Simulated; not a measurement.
# CaO: from pressures at one cell to lattice constants

```xyz
2
Lattice="0.0000 2.6218 2.6218 2.6218 0.0000 2.6218 2.6218 2.6218 0.0000" Properties=species:S:1:pos:R:3 pbc="T T T"
Ca    0.0000    0.0000    0.0000
O     1.3109    1.3109    1.3109
```

The structure comes from a relaxation in the same program, started in the zincblende type, and has space group F-43m. Whether it is a known phase or the ground state wasn't checked.

All-electron LAPW, scalar-relativistic.

Settings: a Γ-centred 11×11×11 k mesh, Fermi–Dirac smearing of 0.05 eV, basis error target 0.25 meV/atom, no spin polarisation.

With PBE, a Birch–Murnaghan fit over five volumes gives V0 = 18.02 Å³/atom, B0 = 75.9 GPa and B0′ = 4.09. At the listed cell (18.02 Å³/atom) the functionals give these pressures:

```tsv
functional	P (GPa)
PBE	0.00
LDA	-5.68
PBEsol	-2.78
r²SCAN	-1.43
```

(1) Taking the stiffness at this cell, B = B0 + B0′P = 75.9 GPa, to hold for all functionals, estimate each one's zero-pressure volume for this shape.

Results:

(1) Murnaghan's form from the cell, V0 = V (1 − B0′P/B)^(−1/B0′), gives LDA 16.88, PBEsol 17.42, r²SCAN 17.70 Å³/atom, against 18.02 for PBE; in length, LDA -2.2 %, PBEsol -1.1 %, r²SCAN -0.6 % from PBE. Each functional's own stiffness differs, by 20 to 30 % at times, and the shifts of volume are uncertain by as much.

Timing: 8 timed runs behind this (inputs of 2 atoms) took 16 to 23 s of wall time each (median 19 s), on one thread (processor not recorded). Launch command: `dft run input.yaml --threads 1 --pin off --max-ram 2048MiB --backend cpu --events-out ev --progress --plain --runs-dir out`. The program was a development build.
